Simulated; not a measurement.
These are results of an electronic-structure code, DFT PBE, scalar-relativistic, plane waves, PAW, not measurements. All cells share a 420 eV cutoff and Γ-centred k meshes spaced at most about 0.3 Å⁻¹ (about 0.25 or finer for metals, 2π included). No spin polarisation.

These are static total energies at zero pressure.

Problem. Which of these relaxed structures of SiSn₄ is the lowest in energy?
A.

```xyz
5
Lattice="3.9204 -4.4645 0.0000 3.9204 4.4645 0.0000 0.0000 0.0000 3.8687" Properties=species:S:1:pos:R:3 pbc="T T T"
Si    3.9204    0.0000    1.9343
Sn    3.9204   -2.7572    1.9343
Sn    1.9180    0.0000    0.0000
Sn    5.9228    0.0000    0.0000
Sn    3.9204    2.7572    1.9343
```

B.

```xyz
5
Lattice="6.3984 0.0000 0.0000 -3.1992 5.5412 0.0000 0.0000 0.0000 5.2380" Properties=species:S:1:pos:R:3 pbc="T T T"
Si    0.0000    0.0000    0.0000
Sn    3.1992    0.0000    2.6190
Sn   -1.5996    2.7706    2.6190
Sn    1.5996    2.7706    2.6190
Sn    0.0000    0.0000    2.6190
```

Solution. A. The other, B, lies 0.53 eV/atom higher. Forms: A Cmmm; B P6/mmm. Counting Sn atoms around Si (those within 1.25 times the shortest such distance or 1.15 times the sum of covalent radii): A has Si 6; B has Si 2. Both come from invented guesses. Shaken at random and relaxed again, A falls into a cell with space group P2/m (No. 10), 27 meV/atom lower, so it is a saddle point or a shallow minimum. The lowest form computed isn't among them: it has space group I4/mmm (No. 139), 26.2 Å³/atom and lies 31 meV/atom below the best shown. Even the lowest of the cells shown lies +0.21 eV/atom against the elements.

Cells without such a test can be saddle points. Some candidate types were left out of the draw beforehand, so a known form may be missing.
